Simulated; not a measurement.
In EuN (rock salt type) the Eu atom of the primitive cell, with all its periodic images, is moved by 0.02 Å along x.

```
CELL_PARAMETERS angstrom
0.00000 2.50500 2.50500
2.50500 0.00000 2.50500
2.50500 2.50500 0.00000
ATOMIC_POSITIONS crystal
Eu 0.99601 0.00399 0.00399
N 0.50000 0.50000 0.50000
```

The calculation used PBE, all-electron LAPW, scalar-relativistic with a first-order correction to Dirac's equation for the inner shells Eu 4p, Eu 4d and those below them, point nucleus (development build).

k-mesh 8×8×8 Γ-centred; Fermi–Dirac smearing of 0.1 eV; no spin polarisation; no spin–orbit coupling.

What force results, and what does it mean for the zone-centre vibration?

The force on it along the displacement is -0.0249 eV/Å, a force constant of 1.25 eV/Å². The cell stands under a pressure of -7.1 GPa, which shifts the constant from its value at the relaxed volume. With the reduced mass of 12.82 u the zone-centre optical mode lies at 162 cm⁻¹ (4.87 THz) in this finite-step estimate.

| atom | Fx (eV/Å) | Fy (eV/Å) | Fz (eV/Å) |
| --- | --- | --- | --- |
| Eu1 | -0.0249 | 0.0000 | 0.0000 |
| N2 | 0.0249 | 0.0000 | 0.0000 |

The k-mesh is modest, so these values aren't fully converged in k. The open f shell is treated without spin here, so this is a model state and not the ground state.
